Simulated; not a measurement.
## SnAs: relaxed-ion elastic tensor

The calculation used DFT PBE, scalar-relativistic, plane waves, PAW. Plane waves to 420 eV; Γ-centred k mesh 12×12×8; Fermi-Dirac smearing of 0.15 eV. No spin polarisation.

Relaxed structure:
```yaml
crystal:
  lattice:
    - [4.86662, 0.00000, 0.00000]
    - [-2.43331, 4.21461, 0.00000]
    - [0.00000, 0.00000, 5.77784]
  atoms:
    - { symbol: Sn, position: [0.33333, 0.66667, 0.75000] }
    - { symbol: Sn, position: [0.66667, 0.33333, 0.25000] }
    - { symbol: As, position: [0.33333, 0.66667, 0.25000] }
    - { symbol: As, position: [0.66667, 0.33333, 0.75000] }
```

The cell was found from a structure generator's guess, not taken from experiment. In a metal, frequencies and elastic constants depend on the k mesh and the smearing, soft modes and shear constants most. Spin–orbit coupling is left out, which matters for heavy elements.

Question: Give the relaxed-ion elastic constants (GPa, Voigt order xx yy zz yz xz xy, on the Cartesian axes of the cell above).

Answer:
C11 = 61.3, C12 = 62.0, C13 = 11.0, C22 = 61.3, C23 = 11.0, C33 = 135.1, C44 = 28.0, C55 = 28.0, C66 = -0.3 GPa; the others vanish.

Question: Is the crystal stable against homogeneous strain?

Answer: Too close to call: the least eigenvalue is -0.7 GPa, within what the k mesh leaves open in a metal.

The PBE elastic-constant run behind this (4 atoms in its input) took 18 min of wall time on one thread of Arm Neoverse V1, with a peak memory of 1.2 GiB. Launch command: `dft run input.yaml --threads 1 --pin off --max-ram 2560MiB --backend cpu --events-out ev --progress --plain --runs-dir out`. The host was shared, so the time is rough. The program was a development build.
